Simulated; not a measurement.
The system is TePd.

```
Pd Te
1.0
     3.63109    0.00000    0.00000
     0.00000    3.63109    0.00000
     0.00000    0.00000    3.63109
Pd Te
1 1
Direct
  0.00000 0.00000 0.00000
  0.50000 0.50000 0.50000
```

Measurements of this composition are mostly on another form, of space group No. 194.

| Item | Value |
| --- | --- |
| Program | unnamed code |
| Task | relaxation of cell and atoms |
| Functional | PBE0 |
| Potentials or basis | built-in PAW |
| Cutoff | 420 eV (not typed: the program's choice for these potentials) |
| k mesh | 4 × 4 × 4 |
| Occupations | fermi-dirac, width 0.05 eV |
| Spin | no spin polarisation |

At the start: volume 23.94 Å³/atom.

Q: Where does the relaxation end?

A: It ends after 5 steps and the volume is 19.86 Å³/atom (-17.0 %); space group Pm-3m (No. 221, to 0.05 Å).

Step by step:
```
step  energy change (eV)  largest force (eV/Å)  volume (Å³)
   1              0.0000                0.0000        47.88
   2             -0.4067                0.0000        41.21
   3             -0.4222                0.0000        38.95
   4             -0.4273                0.0000        39.73
   5             -0.4197                0.0000        39.73
```

Final structure:
```
Pd Te
1.0
     3.41214    0.00000    0.00000
     0.00000    3.41214    0.00000
     0.00000    0.00000    3.41214
Pd Te
1 1
Cartesian
  0.0000 0.0000 0.0000
  1.7061 1.7061 1.7061
```

Caveat: the k mesh is coarse (spacing up to 0.43 Å⁻¹), so the values aren't converged, least of all with exact exchange; the volume moved by over 15 %; the plane-wave basis is chosen anew once the cell has moved, so the energies of steps on either side of that aren't comparable; the PAW data sets come from PBE, with cores solved anew for the run's functional, which leaves a small shift of forces and pressure.

The PBE0 cell relaxation behind this (2 atoms in its input) took 76 s on 2 threads of Intel Xeon Platinum 8259CL (Skylake/Cascade Lake), with a peak memory of 0.89 GiB. Command: `dft run input.yaml --threads 2 --pin off --max-ram 5632MiB --backend cpu --events-out ev --progress --plain --runs-dir out`. The host was shared with other jobs. The program was a development build.
